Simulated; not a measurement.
Trial structure of AlGa5P6, not yet relaxed:

```
Al Ga P
1.0
     3.76496    0.00000    0.00000
    -1.88248    3.26055    0.00000
     0.00000    0.00000   18.61918
Al Ga P
1 5 6
Direct
  0.33333 0.66667 0.66668
  0.66667 0.33333 0.16668
  0.66667 0.33333 0.50002
  0.66667 0.33333 0.83335
  0.33333 0.66667 0.00002
  0.33333 0.66667 0.33335
  0.66667 0.33333 0.29132
  0.66667 0.33333 0.62465
  0.66667 0.33333 0.95798
  0.33333 0.66667 0.12465
  0.33333 0.66667 0.45798
  0.33333 0.66667 0.79132
```

The calculation used an electronic-structure code, DFT PBE, scalar-relativistic, plane waves, PAW. Settings: cutoff 420 eV, Γ-centred mesh 6×6×1 on the computed 12-atom cell, Gaussian smearing of 0.10 eV; no spin polarisation.

The zero of energy is the elements' standard structures at the same level; no fitted shifts are applied. The references include black phosphorus.

Problem. What does a single point on this coarse mesh give?

Solution. The pressure is 8.7 GPa (the mean over three directions, positive in compression), the largest force is 0.07 eV/Å, and the energy is −0.41 eV/atom against the elements. The shortest distance is 2.31 Å.

Problem. How much does it gain on relaxing, and where does it end?

Solution. Relaxing gains about 0.05 eV/atom in 8 ionic steps and ends at −0.457 eV/atom on the finer mesh. The symmetry stays P3m1 (No. 156). The volume per atom grows by 9.6 %, from 19.0 to 20.9 Å³. The shortest distance goes from 2.31 Å (Al–P and Ga–P) to 2.38 Å (Al–P). Conventional cell: a = 3.883 Å, c = 19.182 Å. Al has 4 P at 2.38–2.39 Å; Ga on its first site has 4 P at 2.38–2.39 Å; around P on its first site lie 4 Ga at 2.38–2.39 Å; 9 more sites not described.

The last run used a 12×12×2 mesh (in the run's order of axes) for its 12-atom cell and Gaussian smearing of 0.02 eV. The reference form of P is held partly by dispersion forces, which this level lacks. The relaxation can't lower the symmetry of the start. A later test with randomly moved atoms came back to the same energy, though modes that don't fit the test's cell weren't probed.

Wall-clock times with 12 atoms in the input, where recorded: PBE single point, 4.7 s; PBE cell relaxation (2 runs), 22 to 95 s each. They ran on 4 threads of Intel Xeon at 2.5 GHz (Skylake/Cascade Lake). Launch command: `dft run input.yaml --threads 4 --pin off --max-ram 8192MiB --backend cpu --events-out ev --progress --plain --runs-dir out`. The times give a sense of scale, and aren't a controlled comparison. The hosts were shared with other jobs. The program was a development build.
